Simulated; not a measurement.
Theory: DFT PBE, scalar-relativistic, plane waves, PAW. All cells share a 420 eV cutoff and Γ-centred k meshes spaced at most about 0.3 Å⁻¹ (about 0.25 or finer for metals, 2π included). No spin polarisation.

All energies are static (0 K, no zero-point motion).

Two relaxed structures of La2HfO2:

A.

```cif
data_structure
_symmetry_space_group_name_H-M 'Cmmm'
_symmetry_Int_Tables_number 65
_cell_length_a 3.5742
_cell_length_b 17.7758
_cell_length_c 3.6008
_cell_angle_alpha 90.000
_cell_angle_beta 90.000
_cell_angle_gamma 90.000
_cell_volume 228.77
loop_
_atom_site_label
_atom_site_type_symbol
_atom_site_symmetry_multiplicity
_atom_site_Wyckoff_symbol
_atom_site_fract_x
_atom_site_fract_y
_atom_site_fract_z
_atom_site_occupancy
La1 La 4 i 0.00000 0.62834 0.00000 1
Hf1 Hf 2 d 0.00000 0.00000 0.50000 1
O1 O 4 j 0.00000 0.88038 0.50000 1
```

B.

```cif
data_structure
_symmetry_space_group_name_H-M 'P-3m1'
_symmetry_Int_Tables_number 164
_cell_length_a 3.8183
_cell_length_b 3.8183
_cell_length_c 9.6018
_cell_angle_alpha 90.000
_cell_angle_beta 90.000
_cell_angle_gamma 120.000
_cell_volume 121.23
loop_
_atom_site_label
_atom_site_type_symbol
_atom_site_symmetry_multiplicity
_atom_site_Wyckoff_symbol
_atom_site_fract_x
_atom_site_fract_y
_atom_site_fract_z
_atom_site_occupancy
La1 La 2 d 0.66667 0.33333 0.32694 1
Hf1 Hf 1 a 0.00000 0.00000 0.00000 1
O1 O 2 d 0.66667 0.33333 0.59808 1
```

**Question.** Which form is favoured at zero pressure, and by what margin per atom?

**Answer.** A is lower, by 261 meV/atom. A has space group Cmmm (No. 65), 22.9 Å³/atom and no gap on its mesh; B has space group P-3m1 (No. 164), 24.2 Å³/atom and no gap. Counting O atoms around Hf and La (those within 1.25 times the shortest such distance or 1.15 times the sum of covalent radii; a plus sign parts nearer from farther groups; the shortest distance is added where it is long for a bond), A has La 4, Hf 2 and B has La 3+1, Hf 6 from 4.4 Å. The denser one is the lower, and pressure would at first widen the difference. Both come from invented guesses.

These runs have no spin–orbit coupling, which can matter for Hf. Cells relaxed within their symmetry can be saddle points.
